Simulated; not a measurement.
Start of a relaxation of SiB₆:

```
Si B
1.0
     5.58028    0.00000    0.00000
     0.00000    2.35332    2.56780
     0.00000   -2.35332    2.56780
Si B
1 6
Direct
  0.50000 0.35457 0.35457
  0.81395 0.64885 0.32927
  0.18605 0.32927 0.64885
  0.81395 0.32927 0.64885
  0.18605 0.64885 0.32927
  0.00000 0.31436 0.31436
  0.00000 0.01837 0.01837
```

The calculation used an electronic-structure code, DFT PBE, scalar-relativistic, plane waves, PAW. Cutoff 420 eV, Gaussian smearing, Γ-centred meshes. Cell and atoms relax first on a coarse mesh, the cell is then made exact in the group found at 0.06 to 0.08 Å, and last on a converged mesh; the steps can't lower the symmetry of their start. No spin polarisation.

A guess keeps its type if space group and coordination stay and the shape of the cell changes little (axis ratios within about 15 %, angles within 6°); the volume may change.

Question: Does this structure survive the relaxation?

Answer: It doesn't keep its type. The symmetry goes from Amm2 (No. 38) to Cmmm (No. 65). The volume per atom shrinks by 15.2 %, from 9.6 to 8.2 Å³. The shortest distance goes from 1.50 Å (B–B) to 1.66 Å (B–B). Counting neighbours within 15 % of an atom's shortest distance, the start has B 1/2/5, Si 4 and the end B 4/7, Si 8. In detail, at the end around Si lie 8 B at 2.20 Å; around B on a site of symmetry 2 lie 2 B at 1.66 Å, 2 B at 1.81 Å and 2 Si at 2.20 Å; B on a site of symmetry m2m has 7 B at 1.81–1.95 Å.

```cif
data_structure
_symmetry_space_group_name_H-M 'P 1'
_symmetry_Int_Tables_number 1
_cell_length_a 3.3578
_cell_length_b 3.3578
_cell_length_c 5.8950
_cell_angle_alpha 90.000
_cell_angle_beta 90.000
_cell_angle_gamma 120.667
_cell_volume 57.17
loop_
_atom_site_label
_atom_site_type_symbol
_atom_site_fract_x
_atom_site_fract_y
_atom_site_fract_z
_atom_site_occupancy
Si1 Si 0.50000 0.50000 0.50000 1
B1 B 0.00000 0.50000 0.25897 1
B2 B 0.50000 0.00000 0.74103 1
B3 B 0.50000 0.00000 0.25897 1
B4 B 0.00000 0.50000 0.74103 1
B5 B 0.33707 0.66293 0.00000 1
B6 B 0.66293 0.33707 0.00000 1
```

The last run used a 10×10×6 mesh (in the run's order of axes) for its 7-atom cell and Gaussian smearing of 0.10 eV. A later test with randomly moved atoms came back to the same energy, though modes that don't fit the test's cell weren't probed. Another cell of the same search, in R3m, lies 192 meV/atom lower, so this cell isn't the stable form at this level.

In counts of neighbours, a slash parts the counts of unlike sites.

Timing: 3 of the runs behind this (PBE cell relaxation; inputs of 7 atoms) needed 12 to 57 s of wall time each, on one thread of Intel Xeon at 2.7 GHz. Launch command: `dft run input.yaml --threads 1 --pin off --max-ram 2560MiB --backend cpu --events-out ev --progress --plain --runs-dir out`. The hosts were shared, and the program was a development build.
